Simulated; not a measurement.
Level of theory: DFT PBE, scalar-relativistic, plane waves, PAW. All cells share a 420 eV cutoff and Γ-centred k meshes spaced at most about 0.3 Å⁻¹ (about 0.25 or finer for metals, 2π included). No spin polarisation in the final relaxations.

These are static total energies at zero pressure. All come from trial cells, and lower structures may exist.

Question: Which of these relaxed structures of Ca2SiN2 is the lowest in energy?
A.

```
Ca Si N
1.0
     4.15993    0.00000    0.00000
    -2.07996    3.60260    0.00000
     0.00000    0.00000    5.29233
Ca Si N
2 1 2
Direct
  0.66667 0.33333 0.71194
  0.33333 0.66667 0.28806
  0.00000 0.00000 0.00000
  0.33333 0.66667 0.77062
  0.66667 0.33333 0.22938
```

B.

```
Ca Si N
1.0
     1.54382    0.89132    8.57123
    -1.54382    0.89132    8.57123
     0.00000   -1.78265    8.57123
Ca Si N
2 1 2
Direct
  0.76936 0.76936 0.76936
  0.23064 0.23064 0.23064
  0.00000 0.00000 0.00000
  0.37201 0.37201 0.37201
  0.62799 0.62799 0.62799
```

C.

```
Ca Si N
1.0
    -2.22389    2.22389    4.54358
     2.22389   -2.22389    4.54358
     2.22389    2.22389   -4.54358
Ca Si N
2 1 2
Cartesian
  0.0000 0.0000 2.9593
  0.0000 0.0000 6.1279
  0.0000 0.0000 0.0000
  2.2239 0.0000 2.2718
  0.0000 2.2239 2.2718
```

D.

```
Ca Si N
1.0
     6.21206    0.00000    0.00000
     0.00000    6.21206    0.00000
     0.00000    0.00000    3.46074
Ca Si N
4 2 4
Direct
  0.64687 0.14687 0.50000
  0.35313 0.85313 0.50000
  0.14687 0.35313 0.50000
  0.85313 0.64687 0.50000
  0.00000 0.00000 0.00000
  0.50000 0.50000 0.00000
  0.17773 0.67773 0.00000
  0.82227 0.32227 0.00000
  0.67773 0.82227 0.00000
  0.32227 0.17773 0.00000
```

Answer: B. It has space group R-3m (No. 166); the next, D, with space group P4/mbm (No. 127), lies 82 meV/atom higher. Counting N atoms around Ca and Si (those within 1.25 times the shortest such distance or 1.15 times the sum of covalent radii, 1.27 where that leaves under three; a plus sign parts nearer from farther groups; the shortest distance is added where it exceeds 1.18 times the sum of covalent radii), the lowest has Ca 3, Si 6 and the next has Ca 2+4, Si 4 from 2.3 Å.

A magnetic state wasn't ruled out in cells without spin, among them P4/mbm, P-3m1. Cells relaxed within their symmetry can be saddle points. Some candidate types were left out of the draw beforehand, so a known form may be missing.

Timing: 4 of the runs behind this (PBE cell relaxation; inputs of 5 to 10 atoms) needed 3.2 to 5.4 min of wall time each, on one thread of Intel Xeon at 2.5 GHz (Skylake/Cascade Lake). Launch command: `dft run input.yaml --threads 1 --pin off --max-ram 2560MiB --backend cpu --events-out ev --progress --plain --runs-dir out`. The hosts were shared, and the program was a development build.
